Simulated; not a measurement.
Method: DFT PBE, scalar-relativistic, plane waves, PAW. All cells share a 420 eV cutoff and Γ-centred k meshes spaced at most about 0.3 Å⁻¹ (about 0.25 or finer for metals, 2π included). No spin polarisation.

These are static total energies at zero pressure.

Compare these two cells of WF₃, each relaxed at this level.

1.

```yaml
crystal:
  lattice:
    - [-1.33737, 2.04269, 5.96997]
    - [1.33737, -2.04269, 5.96997]
    - [1.33737, 2.04269, -5.96997]
  atoms:
    - { symbol: W, position: [0.50000, 0.00000, 0.50000] }
    - { symbol: F, position: [0.00000, 0.00000, 0.00000] }
    - { symbol: F, position: [0.65658, 0.15658, 0.50000] }
    - { symbol: F, position: [0.34342, 0.84342, 0.50000] }
```

2.

```yaml
crystal:
  lattice:
    - [6.43283, 0.00000, 0.00000]
    - [0.00000, 2.65608, 0.00000]
    - [-3.17939, 0.00000, 6.98513]
  atoms:
    - { symbol: W, position: [0.15141, 0.75000, 0.15699] }
    - { symbol: W, position: [0.84859, 0.25000, 0.84301] }
    - { symbol: F, position: [0.44025, 0.25000, 0.28299] }
    - { symbol: F, position: [0.21908, 0.25000, 0.95224] }
    - { symbol: F, position: [0.55975, 0.75000, 0.71701] }
    - { symbol: F, position: [0.91664, 0.75000, 0.66774] }
    - { symbol: F, position: [0.08336, 0.25000, 0.33226] }
    - { symbol: F, position: [0.78092, 0.75000, 0.04776] }
```

**Question.** Which form is favoured at zero pressure, and by what margin per atom?

**Answer.** Cell 1 is lower, by 87 meV/atom. Cell 1 has space group Immm (No. 71), 16.3 Å³/atom and no gap on its mesh; cell 2 has space group P2_1/m (No. 11), 14.9 Å³/atom and no gap. Counting F atoms around W (those within 1.25 times the shortest such distance or 1.15 times the sum of covalent radii, 1.27 where that leaves under three; a plus sign parts nearer from farther groups), cell 1 has W 2+2 and cell 2 has W 7. In cell 1, around W lie 2 F at 1.87 Å, 2 F at 2.04 Å and 2 W at 2.67 Å; around F on a site of symmetry mmm lie 2 W at 2.04 Å; F on a site of symmetry mm2 has 1 W at 1.87 Å. In cell 2, W has 7 F at 2.06–2.23 Å and 4 W at 2.66–2.73 Å; F on its first site is surrounded by 2 W at 2.16 Å, 2 F at 2.34–2.48 Å and 2 F at 2.66 Å; F on its second site is surrounded by 3 W at 2.17–2.23 Å, 1 F at 2.34 Å and 4 F at 2.61–2.66 Å; 1 more site not described. Both come from invented guesses. The lowest form computed isn't among them: it has space group C2/m (No. 12), 14.0 Å³/atom and lies 147 meV/atom below the best shown.

Weakly bound directions are ill-defined at this level, which has no dispersion term (Immm, P2_1/m), and this can change margins and order among such cells. Spin–orbit coupling, which can matter for W, is left out. In Immm an odd number of electrons in the primitive cell allows no gap without spin; a larger cell or a magnetic state could open one. A magnetic state wasn't ruled out in cells without spin, among them Immm, P2_1/m. Cells relaxed within their symmetry can be saddle points. Some candidate types were left out of the draw beforehand, so a known form may be missing.
